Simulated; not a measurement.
# KH: the cell at several levels of theory

An exercise on one series of results from a longer session: the logs are not shown, and one member is left open.

Code: an electronic-structure code. PAW datasets, plane waves, zero pressure. Spin-unpolarised throughout. Whether this structure exists isn't addressed.

## The cell

The sheet's in-plane cell has a = 3.611 Å, b = 3.611 Å (γ = 120.0°), and its outermost atoms lie 0.40 Å apart along the normal. K has 3 H at 2.12 Å; H has 3 K at 2.12 Å.

Coordinates:

```
K H
1.0
     3.61106    0.00000    0.00000
    -1.80553    3.12727    0.00000
     0.00000    0.00000   16.00000
K H
1 1
Direct
  0.33333 0.66667 0.50000
  0.66667 0.33333 0.52500
```
Periodic in the plane only; c spans the vacuum.

The first run:

The input, input.yaml:

```yaml
crystal:
  lattice:
    - [3.611059579, 0.0, 0.0]
    - [-1.8055297895, 3.12726933, 0.0]
    - [0.0, 0.0, 16.0]
  atoms:
    - { symbol: K, position: [0.3333333333, 0.6666666667, 0.5] }
    - { symbol: H, position: [0.6666666667, 0.3333333333, 0.525] }
  periodic: [true, true, false]
kpoints:
  mp_grid: { grid: [12, 12, 1] }
hamiltonian:
  xc: pbe
scf:
  occupations: { method: fermi_dirac, width: 0.02 }
relax:
  f_tol: 0.005
  cell: {}
output:
  write_density: true
  write_potential: true
  elf: true
  volumetric_format: npy
```

Among the steps run: Relaxation with PBE; r2SCAN: cell and atoms; PBEsol: cell and atoms; Relaxing with LDA; Relaxation with HSE06.

One of the session's tables, all rows but one given; the rest of the session is left out.

```
 level  a (Å)  area (Å²/atom)
   PBE      ?               ?
r2SCAN  4.477           8.681
PBEsol  4.415           8.439
   LDA  4.325           8.101
 HSE06  4.473           8.662
```

**Question.** Estimate the row for PBE.

The run gave: a (Å): 4.457; area (Å²/atom): 8.601. In the column «a (Å)» it lies between PBEsol (4.415) and HSE06 (4.473).

LDA gives the smallest cell and r2SCAN the largest; they differ by 7.2 % in area, a mean of 3.5 % in length. LDA's area lies 5.8 % below PBE's. The meshes differ: PBE 12×12×1, r2SCAN 6×6×1, PBEsol 6×6×1, LDA 6×6×1, HSE06 6×6×1.

Limits of these values: Warnings in the runs' records: band table not solved further, structure snapped to symmetry, slab cell height set, xc potential rough in thin density.

Wall time of the runs with 2 atoms in the input: r2SCAN relaxation, 7 s; PBEsol relaxation, 8 s; LDA relaxation, 9.1 s; PBE relaxation, 32 s; HSE06 relaxation, 54 s. They ran on one NVIDIA H100 GPU, with 2 threads of AMD EPYC 7R13 (Zen 3). Each time covers all that its run computed. The hosts were shared, so the times are rough. The program was a development build.
